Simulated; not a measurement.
An input:

```yaml
crystal:
  lattice:
    - [4.2237123871, 0.0, 0.0]
    - [-2.1118561935, 3.6578422255, 0.0]
    - [0.0, 0.0, 2.6507691449]
  atoms:
    - { symbol: Ru, position: [0.0, 1.0, 0.0] }
    - { symbol: Ru, position: [0.3333333333, 0.6666666667, 0.5] }
    - { symbol: Ru, position: [0.6666666667, 0.3333333333, 0.5] }
hamiltonian:
  xc: pbesol
  pseudopotentials:
    kind: paw
    paw:
      Ru: "pseudopotentials/Ru.paw"
basis:
  ecutwfc: 420
  fft_grid_basis: typed
kpoints:
  mp_grid: { grid: [10, 10, 13], shift: [0, 0, 0] }
magnetization:
  spin_polarized: false
scf:
  occupations: { method: fermi_dirac, width: 0.1 }
  lower_state_search: "off"
output:
  stress: true
  write_density: true
  write_potential: true
  elf: true
  volumetric_format: npy
```

and its output:

```
Warning: the record states the generating functional pbe (its physics header spells it `PBE`), which answers neither for hamiltonian.xc's functional nor for the pbesol family's — results may be inconsistent (PPs are generated against a specific XC)
Engine: dft, aarch64-unknown-linux-gnu
Pseudopotentials: kind: paw
Pseudopotential: Ru, paw, valence charge 16, recommended cutoff 420 eV (normal) 
Functional definition: PBEsol
  exchange = pbesol_x
  correlation = pbesol_c
Crystal: 3 atoms, lattice volume = 40.954 Å³
Basis set: ecut = 420 eV, 783 PW (Γ)
Bands: 29, of which v1, the nominal top of the filled ones, is band 24 counted from 1 (23 counted from 0)
Symmetry: 24 space group operations
Space group: P6/mmm (ITA 191), of the structure as read, at distance tolerance 3.4e-5 Å
k-points: 98 of 1300
Non-local potential: Ru, projectors of the file, l = 0: 3, l = 1: 2, l = 2: 2, l = 3: 1
PAW form: soft (Blöchl's): semilocal exchange-correlation on the pseudo side does not see the compensation charge
PAW frozen core: Ru, regenerated for the run's functional, and the local potential with it (the file was generated under x = pbe(κ = 0.804, μ = 0.2195149727645171), c = pbe(β = 0.06672455060314922))
PAW one-centre angular grid: Ru, 590 points (default); XC on 64 Gauss nodes
Initial density: superposition of atomic densities (neutral atoms: chi_scale 0, normalization atom), corrected by the library's trained network
Initial wavefunctions: pseudopotential atomic-orbital guess
Functional: x = pbesol(κ = 0.804, μ = 0.12345679012345678), c = pbesol(β = 0.046)
SCF iter   1: F=—  HF=-17448.743294 eV  |F-HF|=—  |Δ(HF+E_count)|=         —  Δρ=1.32e-2  dr2=5.05e-2  ethr=1.77e-3  ⟨swp⟩=5.0  Hψ=10354  notcnv=0
SCF iter   2: F=—  HF=-17448.736184 eV  |F-HF|=—  |Δ(HF+E_count)|=   7.11e-3  Δρ=6.84e-3  dr2=1.73e-2  ethr=1.05e-4  ⟨swp⟩=1.9  Hψ=4550  notcnv=0
SCF iter   3: F=—  HF=-17448.733582 eV  |F-HF|=—  |Δ(HF+E_count)|=   2.60e-3  Δρ=7.17e-4  dr2=1.83e-4  ethr=3.60e-5  ⟨swp⟩=2.5  Hψ=4243  notcnv=0
SCF iter   4: F=—  HF=-17448.733589 eV  |F-HF|=—  |Δ(HF+E_count)|=   6.81e-6  Δρ=1.91e-4  dr2=1.61e-5  ethr=3.82e-7  ⟨swp⟩=2.0  Hψ=4972  notcnv=0
SCF iter   5: F=—  HF=-17448.733588 eV  |F-HF|=—  |Δ(HF+E_count)|=   8.65e-7  Δρ=3.21e-5  dr2=2.17e-7  ethr=3.34e-8  ⟨swp⟩=2.6  Hψ=5037  notcnv=0
SCF iter   6: F=-17448.733588 eV  HF=-17448.733588 eV  |F-HF|=5.38e-10  |Δ(HF+E_count)|=   2.29e-8  Δρ=4.88e-6  dr2=2.64e-9  ethr=2.08e-10  ⟨swp⟩=7.6  Hψ=18287  notcnv=0
SCF 1 converged in 6 iterations: F = -17448.733588 eV  dr2 = 2.64e-9
SCF converged after 6 iterations
Free energy (F): -17448.733588 eV
Harris-Foulkes:  -17448.733588 eV  (|F-HF|=5.38e-10)
Internal energy: -17448.623434 eV  (E = F + TS)
E sigma→0 (E₀):  -17448.678511 eV
Entropy (-TS):   -0.110153 eV (-36.718 meV/atom)
Fermi energy:    23.407836 eV
--- Per-component energies (eV) ---
  E_band       = -170.578916
  E_kinetic    = 1543.970923
  E_local      = -3819.552164  (includes V_loc(G=0)·N_el)
  E_nonlocal   = 1035.680791
  E_hartree    = 1226.773139
  E_xc         = -568.614573
  E_vxc        = -716.300404  (∫ρ·V_xc dr)
  E_paw        = -10198.811924  (= ΣΔE_a)
  E_vpaw       = -667.924014  (= ΣTr[D̂ρ^β])
  E_aug_tail   = -0.000544  (compensation charges beyond the density's cutoff)
  E_ewald      = -6668.828971
  E_core_change = 0.759888  (= ΣΔE_core)
  E_smearing   = -0.110153  (= −TS)
  E_closure    = 0.000000  (closes the sum)
  Σ components = -17448.733588   (vs F -17448.733588, Δ=0.00e0)
--- Stress (GPa, compression-positive) ---
       -0.194494       0.000000       0.000000
        0.000000      -0.194494       0.000000
        0.000000       0.000000       0.436822
  P = ⅓ Tr σ = 0.0159 GPa (0.159 kbar)
--- Band table (eV; the first three rows and the last of 98) ---
  k-point 0: bands = ["-49.8268", "-49.5604", "-49.5264", "-20.1915", "-20.1915", "-19.7755", "-19.7755", "-19.4639", "-19.1846", "-19.1751", "-19.1362", "-19.1362", "15.2140", "17.2215", "19.8794", "19.8794", "19.9110", "19.9110", "19.9789", "20.5200", "21.2159", "21.2159", "21.9362", "21.9362", "22.0445", "22.0445", "25.1505", "25.1505", "32.8778"]
  k-point 1: bands = ["-49.8214", "-49.5580", "-49.5226", "-20.1871", "-20.1871", "-19.7649", "-19.7649", "-19.4984", "-19.2192", "-19.2161", "-19.1401", "-19.1401", "15.3821", "17.3959", "19.6521", "19.6521", "19.7514", "19.7514", "20.2243", "20.6924", "21.0826", "21.0826", "22.0696", "22.0696", "22.2478", "22.2478", "25.0634", "25.0634", "33.0110"]
  k-point 2: bands = ["-49.8063", "-49.5514", "-49.5123", "-20.1746", "-20.1746", "-19.7342", "-19.7342", "-19.5930", "-19.3289", "-19.3142", "-19.1519", "-19.1519", "15.8553", "17.8831", "19.0901", "19.0901", "19.3563", "19.3563", "20.9383", "21.0086", "21.0086", "21.2143", "22.0731", "22.0731", "22.7599", "22.7599", "24.8802", "24.8802", "33.3417"]
  k-point 97: bands = ["-49.6136", "-49.5796", "-49.5219", "-20.3609", "-20.0082", "-19.9497", "-19.7551", "-19.7471", "-19.6016", "-19.4666", "-19.4393", "-19.1362", "16.9218", "18.1937", "18.7213", "18.8635", "19.0343", "19.3025", "20.0075", "20.6502", "21.1672", "21.4840", "22.6923", "24.4530", "25.0143", "25.2130", "25.5406", "26.4650", "28.5925"]
```

Cost: the PBEsol equation of state behind this (3 atoms in its input) took 4 s (wall time) on 2 threads of Arm Neoverse V1. The host was shared with other jobs. The program was a development build.
